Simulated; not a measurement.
# MgF2: which structure wins at one pressure, part 2 of 3

Which of rutile, fluorite has the lowest enthalpy for MgF2 at one common pressure? The runs shown use PAW and LAPW.

DFT PBE; a cell built from a prototype (rutile type), not taken from measurement. Earlier steps stand in the parts before.

## (4) Rutile relaxed under pressure, PAW

File input.yaml:

```yaml
crystal:
  lattice:
    - [4.6938254172, 0.0, 0.0]
    - [0.0, 4.6938254172, 0.0]
    - [0.0, 0.0, 3.0979247754]
  atoms:
    - { symbol: Mg, position: [0.0, 0.0, 0.0] }
    - { symbol: Mg, position: [0.5, 0.5, 0.5] }
    - { symbol: F, position: [0.305, 0.305, 0.0] }
    - { symbol: F, position: [0.695, 0.695, 0.0] }
    - { symbol: F, position: [0.805, 0.195, 0.5] }
    - { symbol: F, position: [0.195, 0.805, 0.5] }
kpoints:
  mp_grid: { grid: [7, 7, 10] }
scf:
  occupations: { method: fermi_dirac, width: 0.08 }
hamiltonian:
  xc: pbe
  pseudopotentials: { kind: paw }
output:
  forces: true
  stress: true
  eigenvalues: true
relax:
  f_tol: 0.005
  max_steps: 40
  cell: { p_target: 0.023, stress_tol: 0.03 }
```

The run is started by

```sh
> dft run input.yaml --threads 2 --pin off --max-ram 5120MiB --backend cpu --events-out ev --progress --plain --runs-dir out
```

Standard output:

```text
Engine: dft
Pseudopotentials: kind: paw
Pseudopotential: Mg, paw, valence charge 10, recommended cutoff 420 eV (normal)
Pseudopotential: F, paw, valence charge 7, recommended cutoff 420 eV (normal)
Functional definition: PBE
  parameter kappa = 0.804
  parameter beta = 0.06672455060314922
  exchange = pbe_x(kappa = kappa, mu = beta*pi^2/3)
  correlation = pbe_c(beta = beta)
Crystal: 6 atoms, lattice volume = 68.253 Å³
Basis set: ecut = 420 eV, 1323 PW (Γ), exchange–correlation on 64×64×48 points (8 copies of the dense FFT grid, shifted against one another)
Bands: 30, of which v1, the nominal top of the filled ones, is band 24 counted from 1 (23 counted from 0)
Symmetry: 16 space group operations
Space group: P42/mnm (ITA 136), of the structure as read, at distance tolerance 4.1e-5 Å
k-points: 60 of 490
Non-local potential: Mg, projectors of the file, l = 0: 3, l = 1: 2, l = 2: 1
Non-local potential: F, projectors of the file, l = 0: 2, l = 1: 2, l = 2: 1
PAW form: soft (Blöchl's): semilocal exchange-correlation on the pseudo side does not see the compensation charge
PAW one-centre angular grid: Mg, 110 points (default); XC on 64 Gauss nodes
PAW one-centre angular grid: F, 110 points (default); XC on 64 Gauss nodes
Initial density: superposition of atomic densities (neutral atoms: chi_scale 0, normalization atom), corrected by the library's trained network
Initial wavefunctions: pseudopotential atomic-orbital guess
Functional: x = pbe(κ = 0.804, μ = 0.2195149727645171), c = pbe(β = 0.06672455060314922)
SCF iter   1: F=—  HF=-7091.108327 eV  |F-HF|=—  |Δ(HF+E_count)|=         —  Δρ=7.01e-4  dr2=2.18e-4  ethr=1.77e-3  ⟨swp⟩=5.8  Hψ=8064  notcnv=0  defer=3
preconditioner: auto → Resta (q_TF=auto, 2.573 Å⁻¹)  ε∞=2.7  [insulator: Δε(μ)=6.835 eV  Ē_g=19.299 eV  σ=0.080 eV  W_gap=1.00  n_scr=18 (ndim 8)  ℏωp=25.4 eV  f_vac=0.104  D(μ)=0.00/eV (n_scr^D=0)  ε∞_Penn≈2.7]
SCF iter   2: F=—  HF=-7091.108356 eV  |F-HF|=—  |Δ(HF+E_count)|=   2.96e-5  Δρ=3.89e-4  dr2=8.60e-5  ethr=4.55e-7  ⟨swp⟩=2.2  Hψ=3737  notcnv=0  defer=11
SCF iter   3: F=—  HF=-7091.108649 eV  |F-HF|=—  |Δ(HF+E_count)|=   2.93e-4  Δρ=1.75e-4  dr2=1.90e-5  ethr=1.79e-7  ⟨swp⟩=2.0  Hψ=3031  notcnv=0  defer=11
SCF iter   4: F=—  HF=-7091.108650 eV  |F-HF|=—  |Δ(HF+E_count)|=   1.01e-6  Δρ=5.82e-5  dr2=1.11e-6  ethr=3.97e-8  ⟨swp⟩=3.0  Hψ=3013  notcnv=0  defer=11
SCF iter   5: F=—  HF=-7091.108651 eV  |F-HF|=—  |Δ(HF+E_count)|=   5.00e-7  Δρ=3.44e-5  dr2=3.93e-7  ethr=2.31e-9  ⟨swp⟩=2.0  Hψ=3054  notcnv=0  defer=11
SCF iter   6: F=-7091.108651 eV  HF=-7091.108651 eV  |F-HF|=1.13e-9  |Δ(HF+E_count)|=   5.48e-7  Δρ=5.82e-6  dr2=1.01e-8  ethr=2.08e-10  ⟨swp⟩=6.5  Hψ=8071  notcnv=0
SCF 1 converged in 6 iterations: F = -7091.108651 eV  dr2 = 1.01e-8
relax step   1: F+E_penalty+E_count = -7091.10865117 eV  Δ(F+E_penalty+E_count) = +0.000e0 eV  max|allowed force component| = 6.588e-2 eV/Å  Δτ_max = 0.0000 Å  P = +0.146 GPa  Ω = 68.253 Å³  (6 SCF iters, dr2 threshold 1.00e-7 eV, accepted)
Crystal: 6 atoms, lattice volume = 68.285 Å³
Basis set: ecut = 420 eV, 1315 PW (Γ), exchange–correlation on 64×64×48 points (8 copies of the dense FFT grid, shifted against one another)
Initial density: handed on by an earlier stage of this run
Initial wavefunctions: those handed on with the density
iter 1 solved again at ethr=1.25e-7 eV; its pass at ethr=3.10e-3 eV (dr2=5.99e-5 eV) is discarded
SCF iter   1: F=—  HF=-7091.109667 eV  |F-HF|=—  |Δ(HF+E_count)|=         —  Δρ=6.88e-4  dr2=5.75e-5  ethr=1.25e-7  ⟨swp⟩=3.0  Hψ=9306  notcnv=0
preconditioner: auto → Resta (q_TF=auto, 2.573 Å⁻¹)  ε∞=2.7  [insulator: Δε(μ)=6.841 eV  Ē_g=19.303 eV  σ=0.080 eV  W_gap=1.00  n_scr=18 (ndim 8)  ℏωp=25.4 eV  f_vac=0.109  D(μ)=0.00/eV (n_scr^D=0)  ε∞_Penn≈2.7]
SCF iter   2: F=—  HF=-7091.109768 eV  |F-HF|=—  |Δ(HF+E_count)|=   1.01e-4  Δρ=3.66e-4  dr2=1.87e-5  ethr=1.20e-7  ⟨swp⟩=1.0  Hψ=1800  notcnv=0
SCF iter   3: F=—  HF=-7091.109780 eV  |F-HF|=—  |Δ(HF+E_count)|=   1.19e-5  Δρ=4.93e-5  dr2=1.17e-6  ethr=3.90e-8  ⟨swp⟩=3.0  Hψ=3099  notcnv=0
SCF iter   4: F=-7091.109780 eV  HF=-7091.109780 eV  |F-HF|=2.03e-8  |Δ(HF+E_count)|=   5.67e-8  Δρ=1.86e-5  dr2=1.45e-7  ethr=5.65e-10  ⟨swp⟩=5.3  Hψ=7270  notcnv=0
SCF 2 converged in 4 iterations: F = -7091.109780 eV  dr2 = 1.45e-7
relax step   2: F+E_penalty+E_count = -7091.10978022 eV  Δ(F+E_penalty+E_count) = -1.129e-3 eV  max|allowed force component| = 3.476e-2 eV/Å  Δτ_max = 0.0046 Å  P = +0.067 GPa  Ω = 68.285 Å³  energy of the carried Pulay correction = -1.269e-4 eV  (4 SCF iters, dr2 threshold 2.71e-7 eV, accepted)
Crystal: 6 atoms, lattice volume = 68.274 Å³
iter 1 solved again at ethr=6.44e-8 eV; its pass at ethr=3.10e-3 eV (dr2=3.09e-5 eV) is discarded
SCF iter   1: F=—  HF=-7091.110218 eV  |F-HF|=—  |Δ(HF+E_count)|=         —  Δρ=4.20e-4  dr2=3.03e-5  ethr=6.44e-8  ⟨swp⟩=2.5  Hψ=7838  notcnv=0
preconditioner: auto → Resta (q_TF=auto, 2.573 Å⁻¹)  ε∞=2.7  [insulator: Δε(μ)=6.837 eV  Ē_g=19.301 eV  σ=0.080 eV  W_gap=1.00  n_scr=18 (ndim 8)  ℏωp=25.4 eV  f_vac=0.108  D(μ)=0.00/eV (n_scr^D=0)  ε∞_Penn≈2.7]
SCF iter   2: F=—  HF=-7091.110265 eV  |F-HF|=—  |Δ(HF+E_count)|=   4.76e-5  Δρ=2.28e-4  dr2=1.06e-5  ethr=6.32e-8  ⟨swp⟩=1.0  Hψ=1800  notcnv=0
SCF iter   3: F=—  HF=-7091.110268 eV  |F-HF|=—  |Δ(HF+E_count)|=   2.41e-6  Δρ=3.93e-5  dr2=5.67e-7  ethr=2.22e-8  ⟨swp⟩=2.3  Hψ=3154  notcnv=0
SCF iter   4: F=-7091.110268 eV  HF=-7091.110268 eV  |F-HF|=2.35e-8  |Δ(HF+E_count)|=   1.31e-7  Δρ=1.41e-5  dr2=3.15e-8  ethr=3.19e-10  ⟨swp⟩=5.3  Hψ=7260  notcnv=0
SCF 3 converged in 4 iterations: F = -7091.110268 eV  dr2 = 3.15e-8
relax step   3: F+E_penalty+E_count = -7091.11026779 eV  Δ(F+E_penalty+E_count) = -4.876e-4 eV  max|allowed force component| = 1.127e-2 eV/Å  Δτ_max = 0.0033 Å  P = +0.030 GPa  Ω = 68.274 Å³  energy of the carried Pulay correction = -8.247e-5 eV  (4 SCF iters, dr2 threshold 1.53e-7 eV, accepted)
Crystal: 6 atoms, lattice volume = 68.254 Å³
iter 1 solved again at ethr=2.72e-8 eV; its pass at ethr=3.10e-3 eV (dr2=1.30e-5 eV) is discarded
SCF iter   1: F=—  HF=-7091.110428 eV  |F-HF|=—  |Δ(HF+E_count)|=         —  Δρ=2.17e-4  dr2=1.55e-5  ethr=2.72e-8  ⟨swp⟩=3.0  Hψ=9187  notcnv=0
preconditioner: auto → Resta (q_TF=auto, 2.573 Å⁻¹)  ε∞=2.7  [insulator: Δε(μ)=6.835 eV  Ē_g=19.299 eV  σ=0.080 eV  W_gap=1.00  n_scr=18 (ndim 8)  ℏωp=25.4 eV  f_vac=0.106  D(μ)=0.00/eV (n_scr^D=0)  ε∞_Penn≈2.7]
SCF iter   2: F=—  HF=-7091.110455 eV  |F-HF|=—  |Δ(HF+E_count)|=   2.68e-5  Δρ=1.22e-4  dr2=5.36e-6  ethr=2.72e-8  ⟨swp⟩=1.0  Hψ=1800  notcnv=0
SCF iter   3: F=—  HF=-7091.110456 eV  |F-HF|=—  |Δ(HF+E_count)|=   5.71e-7  Δρ=2.10e-5  dr2=1.47e-7  ethr=1.12e-8  ⟨swp⟩=2.8  Hψ=3227  notcnv=0
SCF iter   4: F=-7091.110456 eV  HF=-7091.110456 eV  |F-HF|=1.20e-8  |Δ(HF+E_count)|=   1.96e-8  Δρ=6.29e-6  dr2=7.74e-9  ethr=1.55e-10  ⟨swp⟩=5.1  Hψ=6893  notcnv=0
SCF 4 converged in 4 iterations: F = -7091.110456 eV  dr2 = 7.74e-9
relax step   4: F+E_penalty+E_count = -7091.11045563 eV  Δ(F+E_penalty+E_count) = -1.878e-4 eV  max|allowed force component| = 1.025e-4 eV/Å  Δτ_max = 0.0015 Å  P = +0.021 GPa  Ω = 68.254 Å³  energy of the carried Pulay correction = -2.441e-6 eV  (4 SCF iters, dr2 threshold 7.42e-8 eV, accepted)
Initial wavefunctions: pseudopotential atomic-orbital guess (no wavefunctions were taken with the density)
iter 1 solved again at ethr=1.37e-8 eV; its pass at ethr=3.10e-3 eV (dr2=6.58e-6 eV) is discarded
SCF iter   1: F=—  HF=-7091.110522 eV  |F-HF|=—  |Δ(HF+E_count)|=         —  Δρ=1.73e-5  dr2=2.72e-8  ethr=1.37e-8  ⟨swp⟩=3.8  Hψ=13530  notcnv=0
preconditioner: auto → Resta (q_TF=auto, 2.573 Å⁻¹)  ε∞=2.7  [insulator: Δε(μ)=6.835 eV  Ē_g=19.300 eV  σ=0.080 eV  W_gap=1.00  n_scr=18 (ndim 8)  ℏωp=25.4 eV  f_vac=0.106  D(μ)=0.00/eV (n_scr^D=0)  ε∞_Penn≈2.7]
SCF iter   2: F=—  HF=-7091.110550 eV  |F-HF|=—  |Δ(HF+E_count)|=   2.84e-5  Δρ=8.26e-6  dr2=6.28e-9  ethr=5.66e-11  ⟨swp⟩=2.5  Hψ=3301  notcnv=0
SCF iter   3: F=—  HF=-7091.110550 eV  |F-HF|=—  |Δ(HF+E_count)|=   2.76e-7  Δρ=2.27e-6  dr2=9.79e-10  ethr=1.31e-11  ⟨swp⟩=2.0  Hψ=3028  notcnv=0
SCF iter   4: F=—  HF=-7091.110550 eV  |F-HF|=—  |Δ(HF+E_count)|=   1.33e-8  Δρ=5.84e-7  dr2=1.01e-10  ethr=2.04e-12  ⟨swp⟩=2.0  Hψ=2548  notcnv=0
SCF iter   5: F=—  HF=-7091.110550 eV  |F-HF|=—  |Δ(HF+E_count)|=  2.75e-10  Δρ=2.71e-7  dr2=2.63e-11  ethr=1.00e-12  ⟨swp⟩=6.2  Hψ=7721  notcnv=0
SCF iter   6: F=-7091.110550 eV  HF=-7091.110550 eV  |F-HF|=1.82e-12  |Δ(HF+E_count)|=  1.02e-10  Δρ=4.78e-8  dr2=9.22e-13  ethr=1.00e-12  ⟨swp⟩=5.0  Hψ=7320  notcnv=0
SCF 5 converged in 6 iterations: F = -7091.110550 eV  dr2 = 9.22e-13
relax step   5: F+E_penalty+E_count = -7091.11055033 eV  Δ(F+E_penalty+E_count) = -9.470e-5 eV  max|allowed force component| = 1.054e-4 eV/Å  Δτ_max = 0.0000 Å  P = +0.022 GPa  Ω = 68.254 Å³  stress off target by 2.60e-2 GPa  SCF on the basis re-selected at this cell (its energy is not comparable with the rows above)  (6 SCF iters)
basis re-selected at this cell: Δ(F+E_penalty+E_count) = -9.470e-5 eV, ΔP = +0.001 GPa vs the last step (what re-selecting the basis moved, of the pressure what is left beyond the Pulay correction that the steps carried, after the strain that the cell walked since its last selection, with what the two solves' SCF thresholds leave and, on support functions, any second-order correction that the steps lacked; it is no measure of the basis error at this ecutwfc). This SCF's stress stands 2.60e-2 GPa from its target on what of the cell is left free (relax.cell.stress_tol is 3.00e-2 GPa) and its largest allowed force component is 1.05e-4 eV/Å (relax.f_tol is 5.00e-3 eV/Å): within both
SCF converged after 6 iterations
Free energy (F): -7091.110550 eV
Harris-Foulkes:  -7091.110550 eV  (|F-HF|=1.82e-12)
Internal energy: -7091.110550 eV  (E = F + TS)
E sigma→0 (E₀):  -7091.110550 eV
Fermi energy:    5.541537 eV
--- Per-component energies (eV) ---
  E_band       = -839.026907
  E_kinetic    = 985.194441
  E_local      = -5388.390941  (includes V_loc(G=0)·N_el)
  E_nonlocal   = 483.618992
  E_hartree    = 1944.824808
  E_xc         = -380.241641
  E_vxc        = -487.833807  (∫ρ·V_xc dr)
  E_paw        = -1387.946823  (= ΣΔE_a)
  E_vpaw       = -321.273610  (= ΣTr[D̂ρ^β])
  E_aug_tail   = 0.008442  (compensation charges beyond the density's cutoff)
  E_ewald      = -3348.177828
  E_smearing   = -0.000000  (= −TS)
  E_closure    = 0.000000  (closes the sum)
  Σ components = -7091.110550   (vs F -7091.110550, Δ=0.00e0)
--- Forces (eV/Å), atoms counted from 1 ---
  atom   1  Mg     0.00000000    -0.00000000    -0.00000000
  atom   2  Mg    -0.00000000     0.00000000     0.00000000
  atom   3  F     -0.00010539    -0.00010539    -0.00000000
  atom   4  F      0.00010539     0.00010539     0.00000000
  atom   5  F     -0.00010539     0.00010539    -0.00000000
  atom   6  F      0.00010539    -0.00010539     0.00000000
  max |Σ_I F_I| component: 7.89e-31 eV/Å
--- Stress (GPa, compression-positive) ---
        0.034289       0.000000      -0.000000
        0.000000       0.034289      -0.000000
       -0.000000      -0.000000      -0.002964
  P = ⅓ Tr σ = 0.0219 GPa (0.219 kbar)
--- Band table (eV; the first three rows and the last of 60) ---
  k-point 0: bands = ["-69.0050", "-69.0043", "-35.7808", "-35.7808", "-35.7567", "-35.7567", "-35.7520", "-35.7491", "-18.5621", "-17.8172", "-17.8172", "-17.7629", "-1.8779", "-0.3005", "0.0341", "0.0341", "0.2106", "0.2277", "0.8510", "0.8510", "1.3007", "1.7029", "1.7029", "2.0147", "8.8502", "14.0123", "14.0123", "15.4813", "16.1583", "17.3562"]
  k-point 1: bands = ["-69.0048", "-69.0042", "-35.7799", "-35.7799", "-35.7566", "-35.7566", "-35.7555", "-35.7528", "-18.5285", "-17.8118", "-17.8118", "-17.7663", "-1.8178", "-0.2373", "0.0648", "0.0648", "0.1174", "0.1942", "0.7640", "0.7640", "1.1168", "1.6722", "1.6722", "1.9703", "9.1465", "14.2340", "14.2340", "15.6094", "16.1803", "17.3086"]
  k-point 2: bands = ["-69.0043", "-69.0038", "-35.7774", "-35.7774", "-35.7645", "-35.7623", "-35.7565", "-35.7565", "-18.4340", "-17.7978", "-17.7978", "-17.7812", "-1.6469", "-0.1056", "-0.0536", "0.0828", "0.1372", "0.1372", "0.5642", "0.5642", "0.6780", "1.5830", "1.5830", "1.8368", "9.9340", "14.8307", "14.8307", "15.7975", "16.2581", "17.1822"]
  k-point 59: bands = ["-69.0029", "-69.0029", "-35.7878", "-35.7876", "-35.7705", "-35.7705", "-35.7565", "-35.7563", "-17.9607", "-17.9553", "-17.8017", "-17.7960", "-1.5449", "-1.5171", "-0.8012", "-0.7984", "0.3968", "0.5872", "0.6757", "0.8257", "1.4242", "1.4323", "1.5303", "1.5380", "14.7551", "14.7907", "15.1295", "15.1943", "16.3138", "16.4578"]
--- Relaxed structure (4 steps of the walk, 4 accepted, 1 SCFs on fresh bases) ---
  F+E_penalty+E_count = -7091.11055033 eV   max|allowed force component| = 1.054e-4 eV/Å   (the final SCF, on the basis selected at the relaxed cell)
  cell:  # Å, volume = 68.2541 Å³
    - [4.697329016537786, 2.626794664075504e-34, 3.3180606369064986e-34]
    - [2.626794664075504e-34, 4.697329016537786, -1.244271156667344e-34]
    - [2.189922108860043e-34, -8.212189634131712e-35, 3.0933328429687785]
  atoms:
    - { symbol: Mg, position: [7.699492248636314e-20, -1.539898449727249e-20, 6.489116014172647e-35] }
    - { symbol: Mg, position: [0.5000000000000001, 0.5000000000000001, 0.5] }
    - { symbol: F, position: [0.30357506709372956, 0.30357506709372956, -4.079541344739027e-35] }
    - { symbol: F, position: [0.6964249329062705, 0.6964249329062705, -1.9425116596656335e-35] }
    - { symbol: F, position: [0.8035750670937296, 0.19642493290627047, 0.5] }
    - { symbol: F, position: [0.19642493290627047, 0.8035750670937296, 0.5] }
```

Wall time 34 s (2 threads of Intel Xeon at 2.50GHz (Skylake/Cascade Lake), shared host); peak memory 0.42 GiB.

The steps of the relaxation:

| step | energy from step 1 (eV/cell) | largest force component (eV/Å) | pressure (GPa) | volume (Å³) |
| --- | --- | --- | --- | --- |
| 1 | 0.0000 | 0.0659 | 0.15 | 68.25 |
| 2 | -0.0011 | 0.0348 | 0.07 | 68.29 |
| 3 | -0.0016 | 0.0113 | 0.03 | 68.27 |
| 4 | -0.0018 | 0.0001 | 0.02 | 68.25 |
| 5 | -0.0019 | 0.0001 | 0.02 | 68.25 |

Step 1 is the start. Step 5 repeats the geometry before on a plane-wave basis chosen anew for that cell, so the energy can jump there without any move; the table keeps such jumps.

| input's cell | before | after | change |
| --- | --- | --- | --- |
| a (Å) | 4.694 | 4.697 | +0.1 % |
| b (Å) | 4.694 | 4.697 | +0.1 % |
| c (Å) | 3.098 | 3.093 | -0.1 % |
| volume (Å³/atom) | 11.38 | 11.38 | +0.0 % |

The largest move, 0.01 Å, apart from the change of the cell, is shared by several atoms, F4 among them.

This run gives: pressure 0.02 GPa; gap on the k mesh 6.84 eV.

## (5) Rutile at the cell that PAW relaxed, LAPW

File input.yaml:

```yaml
crystal:
  lattice:
    - [4.6973290165, 0.0, 0.0]
    - [0.0, 4.6973290165, 0.0]
    - [0.0, 0.0, 3.093332843]
  atoms:
    - { symbol: Mg, position: [0.0, 0.0, 0.0] }
    - { symbol: Mg, position: [0.5, 0.5, 0.5] }
    - { symbol: F, position: [0.3035750671, 0.3035750671, 0.0] }
    - { symbol: F, position: [0.6964249329, 0.6964249329, 0.0] }
    - { symbol: F, position: [0.8035750671, 0.1964249329, 0.5] }
    - { symbol: F, position: [0.1964249329, 0.8035750671, 0.5] }
kpoints:
  mp_grid: { grid: [7, 7, 10] }
scf:
  occupations: { method: fermi_dirac, width: 0.08 }
hamiltonian:
  xc: pbe
  pseudopotentials: { kind: all_electron, lapw: { basis_error: 0.0005 } }
output:
  forces: true
  stress: true
  eigenvalues: true
  populations: true
```

The run is started by

```sh
> dft run input.yaml --threads 2 --pin off --max-ram 5120MiB --backend cpu --events-out ev --progress --plain --runs-dir out
```

Standard output, shortened:

```text
Mg: projections on atomic orbitals take those of the free atom 1s2 2s2 2p6 3s2, of charge +0.00 (hamiltonian.pseudopotentials.projection_atoms)
F: projections on atomic orbitals take those of the free atom 1s2 2s2 2p5, of charge +0.00 (hamiltonian.pseudopotentials.projection_atoms)
[...]
        0.081313       0.000000       0.000000
        0.000000       0.081313       0.000000
        0.000000       0.000000       0.036508
  P = ⅓ Tr σ = 0.0664 GPa (0.664 kbar)
--- Band table (eV; the first three rows and the last of 60) ---
[...]
--- Löwdin populations: 6 sites ---
  site symbol       q [e]
     0     Mg     10.3509
     1     Mg     10.3509
     2      F      9.7685
     3      F      9.7685
     4      F      9.7685
     5      F      9.7685
  spilling = 0.003736 (of n_electrons = 60.000000)
```

Run time: 59 s. Hardware: 2 threads of Intel Xeon at 2.50GHz (Skylake/Cascade Lake), shared host; peak memory 0.67 GiB.

In short: pressure 0.07 GPa; gap on the k mesh 6.82 eV.

## (6) Fluorite relaxed under pressure, PAW

File input.yaml:

```yaml
crystal:
  lattice:
    - [0.0, 2.5744724404, 2.5744724404]
    - [2.5744724404, 0.0, 2.5744724404]
    - [2.5744724404, 2.5744724404, 0.0]
  atoms:
    - { symbol: Mg, position: [0.0, 0.0, 0.0] }
    - { symbol: F, position: [0.25, 0.25, 0.25] }
    - { symbol: F, position: [0.75, 0.75, 0.75] }
kpoints:
  mp_grid: { grid: [11, 11, 11] }
scf:
  occupations: { method: fermi_dirac, width: 0.08 }
hamiltonian:
  xc: pbe
  pseudopotentials: { kind: paw }
output:
  forces: true
  stress: true
  eigenvalues: true
relax:
  f_tol: 0.005
  max_steps: 40
  cell: { p_target: 0.023, stress_tol: 0.03 }
```

The run is started by

```sh
> dft run input.yaml --threads 2 --pin off --max-ram 5120MiB --backend cpu --events-out ev --progress --plain --runs-dir out
```

Standard output, shortened:

```text
[...]
[... 4 set-up lines as earlier in the session ...]
[...]
Crystal: 3 atoms, lattice volume = 34.127 Å³
Basis set: ecut = 420 eV, 645 PW (Γ), exchange–correlation on 50×50×50 points (8 copies of the dense FFT grid, shifted against one another)
[...]
relax step   4: F+E_penalty+E_count = -3545.08343324 eV  Δ(F+E_penalty+E_count) = +4.877e-4 eV  max|allowed force component| = 6.746e-18 eV/Å  Δτ_max = 0.0000 Å  P = -0.004 GPa  Ω = 31.407 Å³  energy of the carried Pulay correction = +1.252e-2 eV  (4 SCF iters, dr2 threshold 3.00e-7 eV, accepted)
[...]
SCF iter   7: F=-3545.076389 eV  HF=-3545.076389 eV  |F-HF|=9.09e-13  |Δ(HF+E_count)|=  3.64e-12  Δρ=5.85e-8  dr2=2.32e-13  ethr=1.00e-12  ⟨swp⟩=5.0  Hψ=3666  notcnv=0
```

[end of part 2 of 3]
